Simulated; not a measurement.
input.yaml

```yaml
crystal:
  lattice:
    - [0.0, 3.0613059744, 3.0613059744]
    - [3.0613059744, 0.0, 3.0613059744]
    - [3.0613059744, 3.0613059744, 0.0]
  atoms:
    - { symbol: Pd, position: [0.125, 0.125, 0.125], spin: -0.447 }
    - { symbol: Pd, position: [0.875, 0.875, 0.875], spin: -0.447 }
hamiltonian:
  xc: rpbe
  pseudopotentials:
    kind: paw
    paw:
      Pd: "pseudopotentials/Pd.paw"
basis:
  ecutwfc: 420
  fft_grid_basis: typed
kpoints:
  mp_grid: { grid: [10, 10, 10], shift: [0, 0, 0] }
magnetization:
  spin_polarized: true
scf:
  occupations: { method: fermi_dirac, width: 0.05 }
  lower_state_search: "off"
output:
  stress: true
  write_density: true
  write_potential: true
  elf: true
  volumetric_format: npy
```

and its output:

```
Engine: dft, x86_64-unknown-linux-gnu
Pseudopotentials: kind: paw
Pseudopotential: Pd, paw, valence charge 18, recommended cutoff 420 eV (normal) 
Functional definition: RPBE
  parameter kappa = 0.804
  parameter beta = 0.06672455060314922
  exchange = rpbe_x(kappa = kappa, mu = beta*pi^2/3)
  correlation = pbe_c(beta = beta)
Crystal: 2 atoms, lattice volume = 57.379 Å³
Basis set: ecut = 420 eV, 1139 PW (Γ)
Bands: 23, of which v1, the nominal top of the filled ones, is band 18 counted from 1 (17 counted from 0)
Symmetry: 48 space group operations
Space group: Fd-3m (ITA 227), of the structure as read, at distance tolerance 3.9e-5 Å
Magnetic group: BNS 227.128 (UNI 1630), of the structure as read, at distance tolerance 3.9e-5 Å
k-points: 47 of 1000
Non-local potential: Pd, projectors of the file, l = 0: 2, l = 1: 2, l = 2: 2, l = 3: 1
PAW form: soft (Blöchl's): semilocal exchange-correlation on the pseudo side does not see the compensation charge
PAW frozen core: Pd, regenerated for the run's functional, and the local potential with it (the file was generated under x = pbe(κ = 0.804, μ = 0.2195149727645171), c = pbe(β = 0.06672455060314922))
PAW one-centre angular grid: Pd, 590 points (default); XC on 64 Gauss nodes
Initial density: superposition of atomic densities (chi_scale 0.1, normalization cell)
Starting moments: Σ|m| = 0.894 μB on 2 of 2 sites
Initial wavefunctions: pseudopotential atomic-orbital guess
Functional: x = rpbe, c = pbe(β = 0.06672455060314922)
SCF iter   1: F=—  HF=-13960.610266 eV  |F-HF|=—  |Δ(HF+E_count)|=         —  Δρ=5.76e-2 (↑5.76e-2 ↓5.01e-2)  dr2=8.38e0  dr2_m=1.30e-2  M=-1.094 μB ∫|m|=1.097 μB  β_m=1.00  ethr=3.10e-3  ⟨swp⟩=6.0  Hψ=9027  notcnv=0
SCF iter   2: F=—  HF=-13959.305106 eV  |F-HF|=—  |Δ(HF+E_count)|=    1.31e0  Δρ=2.36e-2 (↑2.36e-2 ↓2.24e-2)  dr2=1.59e0  dr2_m=4.91e-4  M=-1.067 μB ∫|m|=1.100 μB  β_m=1.00  ethr=3.10e-3  ⟨swp⟩=2.2  Hψ=4305  notcnv=0
SCF iter   3: F=—  HF=-13959.023909 eV  |F-HF|=—  |Δ(HF+E_count)|=   2.81e-1  Δρ=9.17e-3 (↑9.17e-3 ↓9.16e-3)  dr2=1.04e-1  dr2_m=5.22e-3  M=-0.923 μB ∫|m|=0.966 μB  β_m=0.30  ethr=3.10e-3  ⟨swp⟩=2.3  Hψ=3731  notcnv=0
SCF iter   4: F=—  HF=-13959.035017 eV  |F-HF|=—  |Δ(HF+E_count)|=   1.11e-2  Δρ=4.65e-3 (↑4.65e-3 ↓2.63e-3)  dr2=9.39e-3  dr2_m=4.88e-3  M=-0.886 μB ∫|m|=0.929 μB  β_m=0.30  ethr=2.89e-4  ⟨swp⟩=2.1  Hψ=4397  notcnv=0
SCF iter   5: F=—  HF=-13959.034080 eV  |F-HF|=—  |Δ(HF+E_count)|=   9.37e-4  Δρ=2.30e-3 (↑2.30e-3 ↓2.06e-3)  dr2=5.35e-4  dr2_m=2.19e-3  M=-0.892 μB ∫|m|=0.933 μB  β_m=1.00  ethr=2.61e-5  ⟨swp⟩=1.8  Hψ=2742  notcnv=0
SCF iter   6: F=—  HF=-13959.036413 eV  |F-HF|=—  |Δ(HF+E_count)|=   2.33e-3  Δρ=3.77e-4 (↑2.10e-4 ↓3.77e-4)  dr2=4.08e-5  dr2_m=3.93e-5  M=-0.882 μB ∫|m|=0.922 μB  β_m=0.30  ethr=1.49e-6  ⟨swp⟩=2.0  Hψ=3932  notcnv=0
SCF iter   7: F=—  HF=-13959.036460 eV  |F-HF|=—  |Δ(HF+E_count)|=   4.68e-5  Δρ=2.78e-4 (↑2.73e-4 ↓2.78e-4)  dr2=1.37e-6  dr2_m=3.91e-5  M=-0.879 μB ∫|m|=0.919 μB  β_m=0.30  ethr=1.13e-7  ⟨swp⟩=1.5  Hψ=2616  notcnv=0
Mixer restart at iter 7: flushing history
spin-set hold released at iteration 7 (site moments contracting): the magnetisation degrees of freedom join the quasi-Newton model from the next iteration; the mixer history was flushed
SCF iter   8: F=—  HF=-13959.036493 eV  |F-HF|=—  |Δ(HF+E_count)|=   3.29e-5  Δρ=2.46e-4 (↑2.46e-4 ↓2.40e-4)  dr2=7.16e-7  dr2_m=3.06e-5  M=-0.878 μB ∫|m|=0.917 μB  β_m=0.65  ethr=3.81e-9  ⟨swp⟩=2.0  Hψ=3895  notcnv=0
SCF iter   9: F=—  HF=-13959.036543 eV  |F-HF|=—  |Δ(HF+E_count)|=   5.06e-5  Δρ=1.05e-4 (↑4.94e-5 ↓1.05e-4)  dr2=2.04e-6  dr2_m=3.07e-6  M=-0.874 μB ∫|m|=0.911 μB  β_m=0.82  ethr=1.99e-9  ⟨swp⟩=3.1  Hψ=5088  notcnv=0
SCF iter  10: F=—  HF=-13959.036547 eV  |F-HF|=—  |Δ(HF+E_count)|=   3.28e-6  Δρ=1.14e-4 (↑1.14e-4 ↓2.87e-5)  dr2=1.22e-5  dr2_m=1.14e-6  M=-0.873 μB ∫|m|=0.910 μB  β_m=0.67  ethr=1.99e-9  ⟨swp⟩=2.7  Hψ=4347  notcnv=0  recentre
iter 11 did not close the SCF: its close was put off for a magnetic moment that had not settled (scf_convergence_deferred on its scf_iter line)
SCF iter  11: F=-13959.036544 eV  HF=-13959.036544 eV  |F-HF|=8.84e-9  |Δ(HF+E_count)|=   2.36e-6  Δρ=5.58e-6 (↑5.58e-6 ↓2.44e-6)  dr2=5.92e-9  dr2_m=6.69e-9  M=-0.873 μB ∫|m|=0.910 μB  β_m=0.84  ethr=2.78e-10  ⟨swp⟩=6.3  Hψ=13856  notcnv=0
iter 12 did not close the SCF: its close was put off for a magnetic moment that had not settled (scf_convergence_deferred on its scf_iter line)
SCF iter  12: F=-13959.036544 eV  HF=-13959.036544 eV  |F-HF|=1.93e-9  |Δ(HF+E_count)|=   1.32e-8  Δρ=2.12e-6 (↑2.12e-6 ↓1.33e-6)  dr2=2.92e-10  dr2_m=1.48e-9  M=-0.873 μB ∫|m|=0.909 μB  β_m=0.92  ethr=1.65e-11  ⟨swp⟩=4.1  Hψ=10819  notcnv=0
SCF iter  13: F=-13959.036544 eV  HF=-13959.036544 eV  |F-HF|=7.28e-12  |Δ(HF+E_count)|=   3.14e-9  Δρ=1.52e-7 (↑1.52e-7 ↓1.04e-7)  dr2=3.57e-12  dr2_m=7.29e-12  M=-0.873 μB ∫|m|=0.909 μB  ethr=1.00e-12  ⟨swp⟩=3.9  Hψ=10787  notcnv=0
the search or the solves at the SCF's close seem to have found levels that the self-consistency loop had missed (the run counts 2). By its estimate they hold under 1e-12 electrons; where the run keeps them, the occupations were computed again with them
SCF 1 converged in 13 iterations: F = -13959.036544 eV  dr2 = 3.57e-12
SCF converged after 13 iterations
Magnetization: -0.8727 μB (17.5637 up, 18.4363 down)
Absolute magnetization: 0.9094 μB (∫|ρ↑−ρ↓|, with the PAW one-centre terms)
Spin contamination: 0.0043 ħ² per cell (⟨S²⟩ above its minimum at these occupations)
Per-site moments (μB) at R_I (Å): [(-0.4282301448461514, 1.0936071063173332), (-0.42823014484615113, 1.0936071063173332)]
Free energy (F): -13959.036544 eV
Harris-Foulkes:  -13959.036544 eV  (|F-HF|=7.28e-12)
Internal energy: -13958.992270 eV  (E = F + TS)
E sigma→0 (E₀):  -13959.014407 eV
Entropy (-TS):   -0.044275 eV (-22.137 meV/atom)
Fermi energy:    7.849093 eV
--- Per-component energies (eV) ---
  E_band       = -678.664561
  E_kinetic    = 1025.849458
  E_local      = -5865.917581  (includes V_loc(G=0)·N_el)
  E_nonlocal   = 435.646876
  E_hartree    = 2401.977518
  E_xc         = -333.495340
  E_vxc        = -416.634017  (∫ρ·V_xc dr)
  E_paw        = -7518.047596  (= ΣΔE_a)
  E_vpaw       = -661.564870  (= ΣTr[D̂ρ^β])
  E_aug_tail   = 0.000431  (compensation charges beyond the density's cutoff)
  E_ewald      = -4104.788350
  E_core_change = -0.217683  (= ΣΔE_core)
  E_smearing   = -0.044275  (= −TS)
  E_closure    = -0.000000  (closes the sum)
  Σ components = -13959.036544   (vs F -13959.036544, Δ=0.00e0)
--- Stress (GPa, compression-positive) ---
       -4.544831      -0.000000       0.000000
       -0.000000      -4.544831      -0.000000
        0.000000       0.000000      -4.544831
  P = ⅓ Tr σ = -4.5448 GPa (-45.448 kbar)
--- Band table (eV; the first three rows and the last of 94) ---
  k-point 0 ↑: bands = ["-75.5068", "-75.4467", "-41.3113", "-41.3113", "-41.3113", "-41.1387", "-41.1387", "-41.1387", "4.1839", "5.3303", "5.3303", "5.4053", "5.4053", "5.4053", "6.9339", "6.9339", "6.9339", "7.7576", "7.7576", "18.2391", "18.2391", "18.2391", "18.8363"]
  k-point 1 ↑: bands = ["-75.5057", "-75.4478", "-41.3129", "-41.3129", "-41.3102", "-41.1399", "-41.1371", "-41.1371", "4.3062", "5.2495", "5.2495", "5.4080", "5.5159", "5.5159", "6.9032", "6.9205", "6.9205", "7.7624", "7.7624", "16.2441", "17.5636", "17.5636", "18.6668"]
  k-point 2 ↑: bands = ["-75.5026", "-75.4509", "-41.3169", "-41.3169", "-41.3074", "-41.1431", "-41.1331", "-41.1331", "4.6402", "5.1971", "5.1971", "5.4248", "5.6319", "5.6319", "6.8553", "6.9108", "6.9108", "7.7657", "7.7657", "14.0305", "16.7723", "16.7723", "18.4037"]
  k-point 46 ↓: bands = ["-75.8206", "-75.8206", "-41.6935", "-41.6935", "-41.5786", "-41.5786", "-41.4628", "-41.4628", "4.7273", "4.7273", "5.3652", "5.3652", "5.9685", "5.9685", "6.2319", "6.2319", "7.6213", "7.6213", "9.7915", "9.7915", "11.5123", "11.5123", "18.9062"]
```

Timing: the RPBE equation of state behind this (2 atoms in its input) took 5.2 s on 2 threads of Intel Xeon Platinum 8488C (Sapphire Rapids). The host was shared with other jobs. The program was a development build.
